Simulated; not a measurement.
## Two states of GdAg2

```
CELL_PARAMETERS angstrom
0.00000 3.69640 0.00000
3.69640 0.00000 0.00000
3.69640 3.69640 -9.22992
ATOMIC_POSITIONS crystal
Gd 0.00000 0.00000 0.00000
Gd 0.00000 0.00000 0.50000
Ag 0.33300 0.33300 0.16700
Ag 0.33300 0.33300 0.66700
Ag 0.66700 0.66700 0.33300
Ag 0.66700 0.66700 0.83300
```

The numbers come from plane-wave PAW DFT: PBE, 420 eV, 6×6×3 Γ-centred k points, fermi-dirac occupations (width 0.1267 eV). Nothing was relaxed.

State A: Gd1 up, Gd2 up (collinear spin). State B: Gd1 up, Gd2 down (collinear spin).

Task: Which state is lower, and how do they differ?

Result: They are level within 1 meV an atom.

```csv
state,free energy (meV/atom),largest moment in a small sphere (μB),net moment (μB/cell),gap on mesh (eV),pressure (GPa),largest force (eV/Å)
A,0.5,6.96,14.21,metal,5.5,0.31
B,0.0,6.96,0.00,metal,5.5,0.31
```

Origin: a known structure type with other elements, at an estimated volume, so it need not be a known compound. Caveats: the k mesh is coarse if the cell is a metal; f shells without a U or exact exchange are poorly placed.

Cost: of two timed runs behind this (inputs of 6 atoms), the shorter needed 3.5 min of wall time and the longer 4.4 min, on one thread (processor not recorded). The program was a development build.
